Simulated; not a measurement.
## Y started on a Zn site and a Se vacancy, 4.67 Å apart on the ideal sites in zincblende ZnSe, 63 atoms, charge +1

All numbers come from an electronic-structure code (PAW, plane waves, no spin–orbit coupling) at the single k point (¼, ¼, ¼) without its symmetry partners. The atoms were relaxed with PBEsol in a fixed cell; other functionals are single points on those atoms unless said otherwise. The valence top and gap of the host come from its small cell on a dense mesh, with the band extrema sought between the mesh points, lined up by the mean potential, PBEsol gap 1.24 eV, r²SCAN gap 1.94 eV. The charge correction uses an assumed dielectric constant of 8.6.

Cell: a = 11.267 Å, b = 11.267 Å, c = 11.267 Å, α = 90.00°, β = 90.00°, γ = 90.00°.

Nearest atoms after relaxation, from the placed atom (for vacancies from the middle of the vacant sites): Se at 2.68 Å, Se at 2.68 Å, Se at 2.69 Å, Se at 2.71 Å.

Chemical potentials μ are those of reference phases of the elements at zero temperature by the same functional (the usual solids, diamond for C, grey Sn, and the molecules H2, N2, O2, F2, Cl2, Br2 and S8).

| functional | E(defect) − E(host) − Σ nμ + q·E_VBM (eV) | monopole (eV) | alignment (eV) | formation energy at E_F = VBM (eV) | moment (μB) | wall time, shared host |
| --- | --- | --- | --- | --- | --- | --- |
| PBEsol | 1.05 | 0.21 | -0.07 | 1.19 | 0 (no spin) | 15 s on NVIDIA H100 (relaxation) |
| r²SCAN | 1.02 | 0.21 | -0.06 | 1.17 | 0 (no spin) | 8.8 s on NVIDIA H100 |

Task: How does the monopole term follow by hand for this cubic cell?

Result: q²·α·e²/(4πε₀)/(2εL) with the Madelung constant α = 2.837 and e²/4πε₀ = 14.40 eV·Å: 1 × 2.837 × 14.40 / (2 × 8.6 × 11.267) = 0.21 eV.

r²SCAN one-electron levels near the gap (the ten most localised at most), from the host's valence top, not corrected for the charge's images:

```tsv
level (eV)	spin	filling	atoms sharing it	element of the atom with most weight
-0.23	both	2.00	39.2	spread
-0.19	both	2.00	44.0	spread
```

All elements are taken at their own reference at once; growth conditions shift these energies, within the limits that competing phases set.

One k point and a cell of this size can leave errors of several tenths of an eV in such numbers.
